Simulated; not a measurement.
The calculation used DFT PBE, scalar-relativistic, plane waves, PAW. All cells share a 420 eV cutoff and Γ-centred k meshes spaced about 0.3 Å⁻¹ or finer (0.25 for metals, 2π included). No spin polarisation.

Relaxed structures of Zr₃ZnN₃, with energies over the first row. Coordination counts N atoms around Zn and Zr (those within 1.25 times the shortest such distance or 1.15 times the sum of covalent radii; a plus sign parts nearer from farther groups; the shortest distance is added where it is long for a bond; a slash parts the counts of unlike sites).

| # | form | sites | V (Å³/atom) | coordination | ΔE (meV/atom) |
| --- | --- | --- | --- | --- | --- |
| 1 | R3m | Zr 3a, 3a, 3a; Zn 3a; N 3a, 3a, 3a | 13.2 | Zr 3/6, Zn 3 from 2.3 Å | 0 |
| 2 | P6_3/m | Zr 6h; Zn 2c; N 6h | 13.4 | Zr 4+1, Zn 3 | 200 |

A further structure, relaxed alike:

```cif
data_structure
_symmetry_space_group_name_H-M 'P 1'
_symmetry_Int_Tables_number 1
_cell_length_a 3.1990
_cell_length_b 3.1990
_cell_length_c 8.9107
_cell_angle_alpha 90.000
_cell_angle_beta 90.000
_cell_angle_gamma 90.000
_cell_volume 91.19
loop_
_atom_site_label
_atom_site_type_symbol
_atom_site_fract_x
_atom_site_fract_y
_atom_site_fract_z
_atom_site_occupancy
Zr1 Zr 0.00000 0.00000 0.50000 1
Zr2 Zr 0.50000 0.50000 0.77516 1
Zr3 Zr 0.50000 0.50000 0.22484 1
Zn1 Zn 0.00000 0.00000 0.00000 1
N1 N 0.00000 0.00000 0.74709 1
N2 N 0.00000 0.00000 0.25291 1
N3 N 0.50000 0.50000 0.50000 1
```

Question: Where does it fall in the ranking, and at what energy?

Answer: It is the lowest, 63 meV/atom below row 1, with space group P4/mmm (No. 123) and 13.0 Å³/atom. Counting N atoms around Zn and Zr, this cell has Zr 5/6, Zn 2 and row 1 has Zr 3/6, Zn 3 from 2.3 Å. Around Zr on a site of symmetry 4/mmm lie 6 N at 2.20–2.26 Å and 12 Zr at 3.20–3.34 Å; around Zr on a site of symmetry 4mm lie 4 N at 2.28 Å, 1 N at 2.45 Å, 4 Zn at 3.02 Å and 8 Zr at 3.20–3.34 Å; Zn is surrounded by 2 N at 2.25 Å and 8 Zr at 3.02 Å; around N on a site of symmetry 4mm lie 5 Zr at 2.20–2.28 Å and 1 Zn at 2.25 Å; 1 more site not described.

Trial moments fell under 0.15 μB along the way in P4/mmm, R3m and P6_3/m; another start might hold them. The further cell has imaginary phonons (to 32i cm⁻¹ on its k mesh, which matters in a metal), so it may be a saddle point. A kick in its own cell came back all the same. Other cells relaxed within their symmetry can be saddle points. Some structure types and database cells were kept out of the candidates from the start, so a known form may be missing.

Wall times, where recorded: PBE single point (3 runs, 7 to 14 atoms), 17 to 54 s each on one thread; PBE cell relaxation (3 runs, 7 to 14 atoms), 2.6 to 7 min each on one thread; PBE phonon run, 10 min on 3 threads. They ran on AMD EPYC 7R43 (Zen 3). Launch command of the longest: `dft run input.yaml --threads 3 --pin off --max-ram 7680MiB --backend cpu --events-out ev --progress --plain --runs-dir out`. Each time covers all that its run computed. The hosts were shared, so the times are rough. The program was a development build.
